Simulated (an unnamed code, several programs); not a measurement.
Cu2S (antifluorite), relaxed with r2SCAN in the unnamed code (plane waves, PAW): it is cubic, Fm-3m (No. 225); a = 5.529 Å in the conventional setting, 14.09 Å³ an atom. S has 8 Cu at 2.39 Å; Cu has 4 S at 2.39 Å. The cell was then scaled with its shape and fractional coordinates held. The structure was generated, not taken from experiment, and needn't be the ground state; spin polarisation is off.

```
V (Å³/atom)  E (meV/atom)
     13.241         19.46
     13.664          4.62
     14.086          0.00
     14.931         15.04
```

Q: Pass a cubic E = c₀ + c₁u + c₂u² + c₃u³, with u = V − 13.980 Å³, through these points.

A: c₀ = 0.29, c₁ = -5.373, c₂ = 25.264, c₃ = -3.4753 (meV and Å³).

Q: Where is the minimum, and what bulk modulus follows?

A: dE/du = 0 at u = +0.109, so V₀ = 14.09 Å³. B = V₀ d²E/dV² = 14.09 × (2c₂ + 6c₃u) = 14.09 × 48.260 = 680 meV/Å³, and 1 meV/Å³ is 0.16022 GPa: 109 GPa. A third-order Birch-Murnaghan fit to all five points gives 14.09 Å³ and 108 GPa.

Q: Predict the energy and the pressure at the withheld volume, 14.509 Å³.

A: With u = +0.529: E ≈ 4.00 meV and P = −dE/dV ≈ -2.95 GPa. The run gives 3.93 meV and, from its stress, -2.94 GPa.

Run times: 5 of the runs behind this (r2SCAN single point; inputs of 3 atoms) needed 1.9 to 2.1 s of wall time each (median 2 s), on 2 threads of Arm Neoverse V1. Launch command: `dft run input.yaml --threads 2 --pin off --max-ram 2764MiB --backend cpu --events-out ev --progress --plain --runs-dir out`. The hosts were shared with other jobs. The unnamed code was a development build.
